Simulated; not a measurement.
Computed with DFT PBE, scalar-relativistic, plane waves, PAW, and for the lanthanide a 4f-in-core norm-conserving potential. Settings: cutoffs of 630 to 660 eV as the potentials ask, Γ-centred meshes spaced at most about 0.3 Å⁻¹, and about 0.25 Å⁻¹ or finer for metals (2π included), Gaussian smearing. No spin polarisation in the final relaxations.

Each of these unrelaxed guesses is relaxed in cell and atoms within its symmetry. A guess keeps its type if space group and coordination stay and the shape of the cell changes little (axis ratios within about 15 %, angles within 6°); the volume may change.

1. NdAgO4

Space group Cmmm (No. 65). a = 4.933 Å, b = 8.648 Å, c = 4.034 Å, α = 90.00°, β = 90.00°, γ = 90.00°
| atom | site | symmetry | x | y | z |
| --- | --- | --- | --- | --- | --- |
| Nd | 2a | mmm | 0.0000 | 0.0000 | 0.0000 |
| Ag | 2c | mmm | 0.5000 | 0.0000 | 0.5000 |
| O | 4i | m2m | 0.0000 | 0.3308 | 0.0000 |
| O | 4f | ..2/m | 0.7500 | 0.2500 | 0.5000 |

2. Nd2Hf2F

Space group I4/mmm (No. 139). a = 4.388 Å, b = 4.388 Å, c = 10.807 Å, α = 90.00°, β = 90.00°, γ = 90.00°
```
atom  site  symmetry       x       y       z
  Nd    4e       4mm  0.0000  0.0000  0.3727
  Hf    4d      -4m2  0.0000  0.5000  0.2500
   F    2a     4/mmm  0.0000  0.0000  0.0000
```

3. DyAlB2

Space group P4/mmm (No. 123). a = 3.784 Å, b = 3.784 Å, c = 3.502 Å, α = 90.00°, β = 90.00°, γ = 90.00°
| atom | site | symmetry | x | y | z |
| --- | --- | --- | --- | --- | --- |
| Dy | 1d | 4/mmm | 0.5000 | 0.5000 | 0.5000 |
| Al | 1a | 4/mmm | 0.0000 | 0.0000 | 0.0000 |
| B | 2f | mmm. | 0.5000 | 0.0000 | 0.0000 |

Q: Which keep their type?

A: Guess 3 keeps its type.

| guess | kept | start group | end group | V start (Å³/atom) | V end | b/a and c/a, end over start | nearest neighbours start | nearest neighbours end |
| --- | --- | --- | --- | --- | --- | --- | --- | --- |
| 1 | no | Cmmm | Cmmm | 14.3 | 13.4 | 0.65, 1.18 | Ag 8, Nd 18, O 8 | Ag 4, Nd 2, O 1/2 |
| 2 | no | I4/mmm | I4/mmm | 20.8 | 27.9 | 1.00, 1.86 | F 16, Hf 4, Nd 5 | F 8, Hf 4, Nd 9 |
| 3 | yes | P4/mmm | P4/mmm | 12.5 | 15.6 | 1.00, 0.96 | Al 4, B 2, Dy 8 | Al 4, B 2, Dy 8 |

Neighbours count within 15 % of an atom's shortest distance; end groups are read at 0.02 Å (0.05 Å in metals).

Spin–orbit coupling, which can matter for Hf, is left out. A magnetic state wasn't ruled out in cells without spin, among them Nd2Hf2F I4/mmm. Cells relaxed within their symmetry can be saddle points.

The lanthanide is trivalent by construction, without f bands, f moments or other valences.

In counts of neighbours, a slash parts the counts of unlike sites.

Cost: 3 of the runs behind this (PBE cell relaxation; inputs of 4 to 6 atoms) took 5.7 to 17 min of wall time each, on one thread of Intel Xeon at 2.5 GHz (Skylake/Cascade Lake) or Intel Xeon at 2.7 GHz. Launch command: `dft run input.yaml --threads 1 --pin off --max-ram 2560MiB --backend cpu --events-out ev --progress --plain --runs-dir out`. The hosts were shared, so the times are rough. The program was a development build.
